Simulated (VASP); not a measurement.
# AgCl: G0W0 on PBE, by k mesh and long-wave term of the screening

AgCl, Fm-3m (no. 225), 2 atoms in the cell. PBE, GW; PAW potentials Ag_GW, Cl_GW (PBE set).

| k mesh | Long-wave term of the screening | Quasiparticle gap on the mesh (eV) | Gap of the starting point on the mesh (eV) | Quasiparticle gap at the zone centre (eV) | Starting gap at the zone centre (eV) | Correction of the gap between the band edges on the mesh (eV) | Time (s) |
|---|---|---|---|---|---|---|---|
| 3 × 3 × 3 | perturbation theory (k.p) | 2.66 | 1.30 | 4.46 | 3.36 | 1.36 | 11 |
| 3 × 3 × 3 | finite differences along k (LPEAD) | 2.82 | 1.30 | 4.62 | 3.36 | 1.53 | 11 |
| 4 × 4 × 4 | perturbation theory (k.p) | 2.24 | 0.88 | 4.51 | 3.38 | 1.35 | 20 |
| 4 × 4 × 4 | finite differences along k (LPEAD) | 2.29 | 0.88 | 4.56 | 3.38 | 1.41 | 20 |
| 6 × 6 × 6 | perturbation theory (k.p) | 2.27 | 0.89 | 4.50 | 3.39 | 1.39 | 123 |
| 6 × 6 × 6 | finite differences along k (LPEAD) | 2.28 | 0.89 | 4.50 | 3.39 | 1.39 | 98 |

Limits: rows 1, 2: the gaps are those between levels on the mesh, so a band edge that lies off it isn't seen; an odd mesh misses the points of the zone boundary, where band edges often lie; rows 3, 4, 5, 6: the gaps are those between levels on the mesh, so a band edge that lies off it isn't seen.

## Input of the first row

INCAR.step1:
```
SYSTEM = AgCl
  PREC = Accurate
  ENCUT = 300
  ISMEAR = 0
  SIGMA = 0.05
  LASPH = .True.
  LREAL = .False.
  GGA = PE
  ALGO = Normal
  EDIFF = 1E-8
  NELM = 150
  LWAVE = .True.
  LCHARG = .False.
  KPAR = 4
```

INCAR.step2, as INCAR.step1 but for:
```
- ALGO = Normal
- NELM = 150
+ ALGO = Exact
+ NELM = 1
+ ISTART = 1
+ NBANDS = 116
+ LOPTICS = .True.
```

INCAR.step3:
```
SYSTEM = AgCl
  PREC = Accurate
  ENCUT = 300
  ISMEAR = 0
  SIGMA = 0.05
  LASPH = .True.
  LREAL = .False.
  GGA = PE
  ALGO = EVGW0
  NBANDS = 116
  NBANDSGW = 13
  ENCUTGW = 130
  NOMEGA = 50
  PRECFOCK = Fast
  ISTART = 1
  LWAVE = .False.
  LCHARG = .False.
  NELMGW = 1
  OMEGAMAX = 20
  KPAR = 4
```

KPOINTS:
```
k-points
0
Gamma
  3 3 3
```

POSCAR:
```
AgCl
1.0
    0.0000000000      2.7350000000      2.7350000000
    2.7350000000      0.0000000000      2.7350000000
    2.7350000000      2.7350000000      0.0000000000
Ag Cl
1 1
Direct
    0.0000000000      0.0000000000      0.0000000000
    0.5000000000      0.5000000000      0.5000000000
```

Commands (each step's output is kept before the next begins):
```
cat potpaw_PBE.64/Ag_GW/POTCAR potpaw_PBE.64/Cl_GW/POTCAR > POTCAR
cp INCAR.step1 INCAR
mpirun -np 4 vasp_std > vasp.out
cp INCAR.step2 INCAR
mpirun -np 4 vasp_std > vasp.out
cp INCAR.step3 INCAR
mpirun -np 4 vasp_std > vasp.out
```

Changes of the last row against the first:
```
(step 2)
+ LPEAD = True
(KPOINTS)
-  3 3 3
+  6 6 6
```

VASP 6.6.1 took 11 s on 4 cores (Intel Xeon 6975P-C (Granite Rapids)), a shared host.
